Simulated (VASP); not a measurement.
# Al: relaxation of the cell

Al, P6_3/mmc (no. 194), 2 atoms in the cell. PBE; PAW potentials Al_GW (PBE set).

What the run is for: choice of potentials; Relaxation passes: 2.

## Input

INCAR.step1:
```
  GGA = PE
  ISMEAR = 1
  SIGMA = 0.1
  LWAVE = False
  LCHARG = False
  NSW = 60
  PREC = Accurate
  LASPH = True
  LREAL = False
  ALGO = Normal
  EDIFF = 1E-7
  NELM = 120
  GGA_COMPAT = False
  IBRION = 2
  ISIF = 3
  EDIFFG = -0.005
  NELMIN = 4
  ENCUT = 500
```

INCAR.step3, as INCAR.step1 but for:
```
- NSW = 60
- IBRION = 2
- ISIF = 3
- EDIFFG = -0.005
- NELMIN = 4
+ ISIF = 2
```

KPOINTS:
```
k-points
0
Gamma
  13 13 7
```

POSCAR.step1:
```
Al
1.0
    2.8124553515      0.0000000000      0.0000000000
   -1.4062276757      2.4356577814      0.0000000000
    0.0000000000      0.0000000000      4.8668500000
Al
2
Direct
    0.3333333333      0.6666666667      0.2500000000
    0.6666666667      0.3333333333      0.7500000000
```

Commands (each step's output is kept before the next begins):
```
cat potpaw_PBE.64/Al_GW/POTCAR > POTCAR
cp INCAR.step1 INCAR
cp POSCAR.step1 POSCAR
mpirun -np 1 vasp_std > vasp.out
cp CONTCAR POSCAR
mpirun -np 1 vasp_std > vasp.out
cp CONTCAR POSCAR
cp INCAR.step3 INCAR
mpirun -np 1 vasp_std > vasp.out
```

## Result

- Volume (A^3): 33.146
- Pressure left (GPa): 0.00
- Ionic steps: 10
- SCF steps in all: 76

Ionic steps, the passes one after another, each with its plane waves set up anew:

| Step | Energy (eV) | Volume (A^3/atom) | Pressure (GPa) | SCF steps |
|---|---|---|---|---|
| 1 | -7.42975 | 16.6694 | 0.02 | 12 |
| 2 | -7.43593 | 16.6732 | -0.21 | 6 |
| 3 | -7.44183 | 16.6650 | -0.44 | 6 |
| 4 | -7.44226 | 16.6677 | -0.44 | 5 |
| 5 | -7.44201 | 16.6710 | -0.41 | 5 |
| 6 | -7.44226 | 16.6695 | -0.42 | 4 |
| 7 | -7.44231 | 16.6688 | -0.43 | 4 |
| 8 | -7.44245 | 16.5098 | 0.29 | 5 |
| 9 | -7.44257 | 16.5729 | -0.00 | 5 |
| 10 | -7.44257 | 16.5729 | -0.00 | 12 |

The volume after each pass is 16.5729, 16.5729 A^3/atom.

VASP 6.6.1 took 72 s on 1 core (Intel Xeon Platinum 8488C (Sapphire Rapids)), a shared host.
